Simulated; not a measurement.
**ThSi2 (AlB2 type): how the settings move a single-point run**

Aim: see which settings change the result for ThSi2 (AlB2 type), by how much, and at what cost.

Program: an electronic-structure code. Level of theory: reference: DFT PBE, scalar-relativistic, plane waves, PAW. These are calculated values, not measurements.

2 further runs of the same task are left out: 2 set aside as unsound or not needed.

## (1) The structure to begin with

It takes space group P6/mmm (No. 191, hexagonal). The conventional cell has a = 4.125 Å, b = 4.125 Å, c = 4.165 Å, α = 90.00°, β = 90.00°, γ = 120.00°. Th (site symmetry 6/mmm) has 12 Si at 3.16 Å as nearest neighbours. Around Si (site symmetry -6m2) lie 3 Si at 2.38 Å and 6 Th at 3.16 Å.

As a file:

```
Th Si
1.0
     4.12508    0.00000    0.00000
    -2.06254    3.57242    0.00000
     0.00000    0.00000    4.16494
Th Si
1 2
Direct
  0.00000 0.00000 0.00000
  0.33333 0.66667 0.50000
  0.66667 0.33333 0.50000
```

## (2) The reference run

The input, input.yaml:

```yaml
crystal:
  lattice:
    - [4.1250754967, 0.0, 0.0]
    - [-2.0625377483, 3.5724201727, 0.0]
    - [0.0, 0.0, 4.1649437092]
  atoms:
    - { symbol: Th, position: [0.0, 0.0, 0.0] }
    - { symbol: Si, position: [0.3333333333, 0.6666666667, 0.5] }
    - { symbol: Si, position: [0.6666666667, 0.3333333333, 0.5] }
basis:
  ecutwfc: 420
  ecutrho_ratio: 4
kpoints:
  mp_grid: { grid: [10, 10, 8] }
  band_path:
    path:
      - [[0.0, 0.0, 0.0], [0.5, 0.0, 0.0], [0.33333333, 0.33333333, 0.0], [0.0, 0.0, 0.0], [0.0, 0.0, 0.5], [0.5, 0.0, 0.5], [0.33333333, 0.33333333, 0.5], [0.0, 0.0, 0.5]]
      - [[0.5, 0.0, 0.5], [0.5, 0.0, 0.0]]
      - [[0.33333333, 0.33333333, 0.5], [0.33333333, 0.33333333, 0.0]]
    npoints: 14
hamiltonian:
  xc: pbe
scf:
  occupations: { method: gaussian, width: 0.05 }
  n_extra_bands: 13
output:
  forces: true
  stress: true
  eigenvalues: true
  populations: true
  hubbard: { sites: [{ species: Th, l: f }] }
  dos: { projected: true, de: 0.02, nscf_kmesh: { grid: [15, 15, 12] } }
  bader: true
  write_density: true
  write_potential: true
  elf: true
  volumetric_format: npy
```

Run with:

```bash
> dft run input.yaml --threads 2 --pin off --max-ram 2662MiB --backend cpu --events-out ev --progress --plain --runs-dir out
```

From the output:

```text
[...]
Basis set: ecut = 420 eV, 1189 PW (Γ), exchange–correlation on 60×60×60 points (8 copies of the dense FFT grid, shifted against one another)
[...]
k-points: 70 of 800
[...]
SCF iter   1: F=—  HF=-14507.144571 eV  |F-HF|=—  |Δ(HF+E_count)|=         —  Δρ=3.20e-3  dr2=7.48e-3  ethr=1.77e-3  ⟨swp⟩=5.1  Hψ=8113  notcnv=0  defer=14
preconditioner: auto → none  [insulator: Δε(μ)=0.090 eV  Ē_g=12.005 eV  σ=0.050 eV  W_gap=0.55  n_scr=8 (ndim 8)  ℏωp=20.1 eV  f_vac=0.000  D(μ)=1.48/eV (n_scr^D=8)  ε∞_Penn≈3.8]
SCF iter   2: F=—  HF=-14507.142744 eV  |F-HF|=—  |Δ(HF+E_count)|=   1.83e-3  Δρ=1.42e-3  dr2=7.84e-4  ethr=3.74e-5  ⟨swp⟩=1.9  Hψ=2594  notcnv=0  defer=111
[...]
SCF iter   5: F=-14507.142787 eV  HF=-14507.142787 eV  |F-HF|=4.07e-8  |Δ(HF+E_count)|=   5.49e-7  Δρ=6.87e-6  dr2=5.78e-8  ethr=3.51e-9  ⟨swp⟩=2.7  Hψ=1910  notcnv=0  defer=111
SCF iter   6: F=-14507.142787 eV  HF=-14507.142787 eV  |F-HF|=1.51e-10  |Δ(HF+E_count)|=   9.46e-9  Δρ=1.19e-6  dr2=4.83e-10  ethr=2.89e-10  ⟨swp⟩=10.6  Hψ=9918  notcnv=0
[...]
SCF converged after 6 iterations
Free energy (F): -14507.142787 eV
[...]
E sigma→0 (E₀):  -14507.141893 eV
[...]
Fermi energy:    13.211637 eV
[...]
  P = ⅓ Tr σ = -0.0273 GPa (-0.273 kbar)
[...]
```

It took 15 s on 2 threads of an x86-64 CPU, shared host; peak memory 0.47 GiB.

## (3) Variant: symmetry.detect false, mp_grid.grid [7, 7, 5], accuracy medium

The input, input.yaml:

```yaml
crystal:
  lattice:
    - [4.125075496717, -2.886762460887e-11, 0.0]
    - [-2.062537748333, 3.5724201727, 0.0]
    - [0.0, 0.0, 4.1649437092]
  atoms:
    - { symbol: Th, position: [0.0, 0.0, 0.0] }
    - { symbol: Si, position: [0.3333333333333, 0.6666666666667, 0.5] }
    - { symbol: Si, position: [0.6666666666667, 0.3333333333333, 0.5] }
  symmetry: { detect: false }
basis:
  ecutwfc: 420
  ecutrho_ratio: 4
kpoints:
  mp_grid: { grid: [7, 7, 5] }
hamiltonian:
  xc: pbe
scf:
  occupations: { method: gaussian, width: 0.05 }
output:
  forces: true
  stress: true
accuracy: medium
```

Run with:

```bash
> dft run input.yaml --threads 2 --pin off --max-ram 2662MiB --backend cpu --events-out ev --progress --plain --runs-dir out
```

The log of the run:

```text
Warning: RAYON_NUM_THREADS=2 ignored (pool sized by the plan → 2); use --threads N
Engine: dft, x86_64-unknown-linux-gnu
Pseudopotentials: kind: paw
Pseudopotential: Th, paw, valence charge 12, recommended cutoff 420 eV (normal), Th.paw
Pseudopotential: Si, paw, valence charge 4, recommended cutoff 420 eV (normal), Si.paw
Functional definition: PBE
  parameter kappa = 0.804
  parameter beta = 0.06672455060314922
  exchange = pbe_x(kappa = kappa, mu = beta*pi^2/3)
  correlation = pbe_c(beta = beta)
Crystal: 3 atoms, lattice volume = 61.377 Å³
Basis set: ecut = 420 eV, 1189 PW (Γ), exchange–correlation on 60×60×60 points (8 copies of the dense FFT grid, shifted against one another)
Bands: 14, of which v1, the nominal top of the filled ones, is band 10 counted from 1 (9 counted from 0)
Symmetry: 1 space group operations
k-points: 123 of 245 (time reversal used)
Non-local potential: Th, projectors of the file, l = 0: 3, l = 1: 2, l = 2: 2, l = 3: 3
Non-local potential: Si, projectors of the file, l = 0: 2, l = 1: 2, l = 2: 2
PAW form: soft (Blöchl's): semilocal exchange-correlation on the pseudo side does not see the compensation charge
PAW one-centre angular grid: Th, 590 points (default); XC on 64 Gauss nodes
PAW one-centre angular grid: Si, 110 points (default); XC on 64 Gauss nodes
Initial density: superposition of atomic densities (neutral atoms: chi_scale 0, normalization atom), corrected by the library's trained network
Initial wavefunctions: pseudopotential atomic-orbital guess
Functional: x = pbe(κ = 0.804, μ = 0.2195149727645171), c = pbe(β = 0.06672455060314922)
SCF iter   1: F=—  HF=-14507.145562 eV  |F-HF|=—  |Δ(HF+E_count)|=         —  Δρ=3.07e-3  dr2=7.08e-3  ethr=1.77e-3  ⟨swp⟩=5.5  Hψ=10031  notcnv=0
preconditioner: auto → none  [insulator: Δε(μ)=0.167 eV  Ē_g=10.252 eV  σ=0.050 eV  W_gap=0.61  n_scr=8 (ndim 8)  ℏωp=20.1 eV  f_vac=0.000  D(μ)=3.19/eV (n_scr^D=28)  ε∞_Penn≈4.8]
SCF iter   2: F=—  HF=-14507.143292 eV  |F-HF|=—  |Δ(HF+E_count)|=   2.27e-3  Δρ=1.35e-3  dr2=7.43e-4  ethr=3.54e-5  ⟨swp⟩=2.5  Hψ=4057  notcnv=0  defer=6
SCF iter   3: F=—  HF=-14507.143408 eV  |F-HF|=—  |Δ(HF+E_count)|=   1.16e-4  Δρ=5.83e-4  dr2=3.59e-4  ethr=3.71e-6  ⟨swp⟩=2.0  Hψ=2616  notcnv=0  defer=6
SCF iter   4: F=—  HF=-14507.143345 eV  |F-HF|=—  |Δ(HF+E_count)|=   6.26e-5  Δρ=2.40e-4  dr2=2.06e-5  ethr=1.80e-6  ⟨swp⟩=2.3  Hψ=2551  notcnv=0  defer=6
SCF iter   5: F=—  HF=-14507.143328 eV  |F-HF|=—  |Δ(HF+E_count)|=   1.74e-5  Δρ=4.92e-5  dr2=4.94e-7  ethr=1.03e-7  ⟨swp⟩=2.7  Hψ=2835  notcnv=0  defer=6
SCF iter   6: F=-14507.143329 eV  HF=-14507.143329 eV  |F-HF|=1.21e-8  |Δ(HF+E_count)|=   5.74e-7  Δρ=7.82e-6  dr2=1.35e-8  ethr=5.00e-10  ⟨swp⟩=4.8  Hψ=6236  notcnv=0
SCF 1 converged in 6 iterations: F = -14507.143329 eV  dr2 = 1.35e-8
SCF converged after 6 iterations
Free energy (F): -14507.143329 eV
Harris-Foulkes:  -14507.143329 eV  (|F-HF|=1.21e-8)
Internal energy: -14507.139350 eV  (E = F + TS)
E sigma→0 (E₀):  -14507.141339 eV
Entropy (-TS):   -0.003979 eV (-1.326 meV/atom)
Fermi energy:    13.064875 eV
--- Per-component energies (eV) ---
  E_band       = 26.189889
  E_kinetic    = 309.705202
  E_local      = -359.272620  (includes V_loc(G=0)·N_el)
  E_nonlocal   = 210.677306
  E_hartree    = 95.344726
  E_xc         = -501.076219
  E_vxc        = -273.646822  (∫ρ·V_xc dr)
  E_paw        = -13074.664308  (= ΣΔE_a)
  E_vpaw       = -51.962261  (= ΣTr[D̂ρ^β])
  E_aug_tail   = 0.000012  (compensation charges beyond the density's cutoff)
  E_ewald      = -1187.853449
  E_smearing   = -0.003979  (= −TS)
  E_closure    = -0.000000  (closes the sum)
  Σ components = -14507.143329   (vs F -14507.143329, Δ=0.00e0)
--- Forces (eV/Å), atoms counted from 1 ---
  atom   1  Th    -0.00000023     0.00000066     0.00000504
  atom   2  Si    -0.00003533    -0.00002038    -0.00000301
  atom   3  Si     0.00003554     0.00001969    -0.00000284
  max |Σ_I F_I| component: 8.05e-7 eV/Å
--- Stress (GPa, compression-positive) ---
        0.723582       0.000135      -0.000007
        0.000135       0.723438       0.000012
       -0.000007       0.000012      -0.890564
  P = ⅓ Tr σ = 0.1855 GPa (1.855 kbar)
```

It took 4.4 s on 2 threads of an x86-64 CPU, shared host; peak memory 0.46 GiB.

Changing the use of symmetry, k-point mesh and accuracy level leaves the energy as it was (-0.2 meV/atom).

## (4) Variant: basis.precision f64, eigensolver.kind davidson

The input, input.yaml:

```yaml
crystal:
  lattice:
    - [4.125075496717, -2.886762460887e-11, 0.0]
    - [-2.062537748333, 3.5724201727, 0.0]
    - [0.0, 0.0, 4.1649437092]
  atoms:
    - { symbol: Th, position: [0.0, 0.0, 0.0] }
    - { symbol: Si, position: [0.3333333333333, 0.6666666666667, 0.5] }
    - { symbol: Si, position: [0.6666666666667, 0.3333333333333, 0.5] }
basis:
  ecutwfc: 420
  ecutrho_ratio: 4
  precision: f64
kpoints:
  mp_grid: { grid: [10, 10, 8] }
hamiltonian:
  xc: pbe
scf:
  occupations: { method: gaussian, width: 0.05 }
  eigensolver: { kind: davidson }
output:
  forces: true
  stress: true
```

Run with:

```bash
> dft run input.yaml --threads 2 --pin off --max-ram 2662MiB --backend cpu --events-out ev --progress --plain --runs-dir out
```

The log of the run:

```text
Warning: RAYON_NUM_THREADS=2 ignored (pool sized by the plan → 2); use --threads N
[... 9 set-up lines as earlier in the session ...]
Crystal: 3 atoms, lattice volume = 61.377 Å³
Basis set: ecut = 420 eV, 1189 PW (Γ), exchange–correlation on 60×60×60 points (8 copies of the dense FFT grid, shifted against one another)
Bands: 14, of which v1, the nominal top of the filled ones, is band 10 counted from 1 (9 counted from 0)
Symmetry: 24 space group operations
Space group: P6/mmm (ITA 191), of the structure as read, at distance tolerance 3.9e-5 Å
k-points: 70 of 800
[... 8 set-up lines as earlier in the session ...]
SCF iter   1: F=—  HF=-14507.141642 eV  |F-HF|=—  |Δ(HF+E_count)|=         —  Δρ=3.19e-3  dr2=7.33e-3  ethr=1.77e-3  ⟨swp⟩=6.8  Hψ=5428  notcnv=0
preconditioner: auto → none  [insulator: Δε(μ)=0.090 eV  Ē_g=10.270 eV  σ=0.050 eV  W_gap=0.55  n_scr=8 (ndim 8)  ℏωp=20.1 eV  f_vac=0.000  D(μ)=1.48/eV (n_scr^D=8)  ε∞_Penn≈4.8]
SCF iter   2: F=—  HF=-14507.142674 eV  |F-HF|=—  |Δ(HF+E_count)|=   1.03e-3  Δρ=1.40e-3  dr2=7.52e-4  ethr=3.66e-5  ⟨swp⟩=6.3  Hψ=3529  notcnv=0  defer=34
iter 3 solved again at ethr=3.57e-7 eV; its pass at ethr=3.76e-6 eV (dr2=7.13e-5 eV) is discarded
SCF iter   3: F=—  HF=-14507.142811 eV  |F-HF|=—  |Δ(HF+E_count)|=   1.37e-4  Δρ=3.99e-4  dr2=9.08e-5  ethr=3.57e-7  ⟨swp⟩=4.9  Hψ=4565  notcnv=0  defer=15
eigensolver tolerance schedule calibrated: the retry pair's looser diagonalisation under-reported the residual by θ = 0.21 (0.21/decade); ethr = c·dr2/N_el runs at the constant in force after the calibration composes with the one it found (an armed cap, an earlier calibration), c = 2.3e-2
SCF iter   4: F=—  HF=-14507.142803 eV  |F-HF|=—  |Δ(HF+E_count)|=   7.44e-6  Δρ=2.11e-4  dr2=7.23e-5  ethr=1.04e-7  ⟨swp⟩=6.5  Hψ=3414  notcnv=0  defer=9
SCF iter   5: F=—  HF=-14507.142786 eV  |F-HF|=—  |Δ(HF+E_count)|=   1.69e-5  Δρ=4.30e-5  dr2=5.09e-7  ethr=8.24e-8  ⟨swp⟩=5.5  Hψ=2914  notcnv=0  defer=6
SCF iter   6: F=-14507.142787 eV  HF=-14507.142787 eV  |F-HF|=4.04e-10  |Δ(HF+E_count)|=   3.50e-7  Δρ=7.74e-6  dr2=2.10e-8  ethr=5.80e-10  ⟨swp⟩=6.2  Hψ=3325  notcnv=0  defer=3
SCF 1 converged in 6 iterations: F = -14507.142787 eV  dr2 = 2.10e-8
  Residual-converged pass: ⟨swp⟩=3.8  Hψ=2469  notcnv=0  max |occ|·‖R‖ = 6.6e-6 eV (tolerance 6.7e-6 eV)  dr2=2.20e-8  dr2_onsite=1.74e-9  max |Δocc| = 9.2e-9
SCF converged after 6 iterations
Free energy (F): -14507.142787 eV
Harris-Foulkes:  -14507.142787 eV  (|F-HF|=4.04e-10)
Internal energy: -14507.140999 eV  (E = F + TS)
E sigma→0 (E₀):  -14507.141893 eV
Entropy (-TS):   -0.001788 eV (-0.596 meV/atom)
Fermi energy:    13.211612 eV
--- Per-component energies (eV) ---
  E_band       = 26.203945
  E_kinetic    = 309.714371
  E_local      = -359.262267  (includes V_loc(G=0)·N_el)
  E_nonlocal   = 210.630414
  E_hartree    = 95.363043
  E_xc         = -501.034389
  E_vxc        = -273.599470  (∫ρ·V_xc dr)
  E_paw        = -13074.698734  (= ΣΔE_a)
  E_vpaw       = -52.003158  (= ΣTr[D̂ρ^β])
  E_aug_tail   = 0.000012  (compensation charges beyond the density's cutoff)
  E_ewald      = -1187.853449
  E_smearing   = -0.001788  (= −TS)
  E_closure    = -0.000000  (closes the sum)
  Σ components = -14507.142787   (vs F -14507.142787, Δ=0.00e0)
--- Forces (eV/Å), atoms counted from 1 ---
  atom   1  Th    -0.00000000    -0.00000000     0.00000000
  atom   2  Si    -0.00000000    -0.00000000     0.00000000
  atom   3  Si     0.00000000     0.00000000     0.00000000
  max |Σ_I F_I| component: 3.70e-17 eV/Å
--- Stress (GPa, compression-positive) ---
       -0.040188       0.000000       0.000000
        0.000000      -0.040188       0.000000
        0.000000       0.000000      -0.001661
  P = ⅓ Tr σ = -0.0273 GPa (-0.273 kbar)
```

It took 2.2 s on 2 threads of an x86-64 CPU, shared host; peak memory 0.39 GiB.

Energy and cycle count are those of the reference, so the change (arithmetic precision and solver) left the result and the number of cycles as they were.

## (5) All runs together

| run | ending | energy change | pressure (GPa) | gap (eV) | force (eV/Å) | cycles | time |
| --- | --- | --- | --- | --- | --- | --- | --- |
| reference | converged | 0 | 0.0 | 0.00 | 0.00 | 6 | 15 s |
| 1: symmetry.detect false, mp_grid.grid [7, 7, 5], accuracy medium | converged | -0.2 meV/atom | 0.2 | 0.00 | 0.00 | 6 | 4.4 s |
| 2: basis.precision f64, eigensolver.kind davidson | converged | 0.0 meV/atom | 0.0 | 0.00 | 0.00 | 6 | 2.2 s |

Times don't compare one to one where runs were asked for different outputs or read a saved state (see the inputs); cycles may leave out searches for a lower state.

Residual by cycle in the longest SCF loop of each run; runs are numbered as in the table. The quantity is the density residual dr2, in eV.

| cycle | reference | run 1 | run 2 |
| --- | --- | --- | --- |
| 1 | 0.00748 | 0.00708 | 0.00733 |
| 2 | 7.8e-4 | 7.4e-4 | 7.5e-4 |
| 3 | 4.1e-5 | 3.6e-4 | 9.1e-5 |
| 4 | 7.0e-7 | 2.1e-5 | 7.2e-5 |
| 5 | 5.8e-8 | 4.9e-7 | 5.1e-7 |
| 6 | 4.8e-10 | 1.4e-8 | 2.1e-8 |

Of the converged runs whose energies compare with the reference's, «symmetry.detect false, mp_grid.grid [7, 7, 5], accuracy medium» moves the energy most (-0.2 meV/atom) and «basis.precision f64, eigensolver.kind davidson» least (0.0 meV/atom). Of the variants the dearest is «symmetry.detect false, mp_grid.grid [7, 7, 5], accuracy medium» (4.4 s), the cheapest «basis.precision f64, eigensolver.kind davidson» (2.2 s), on a shared host.
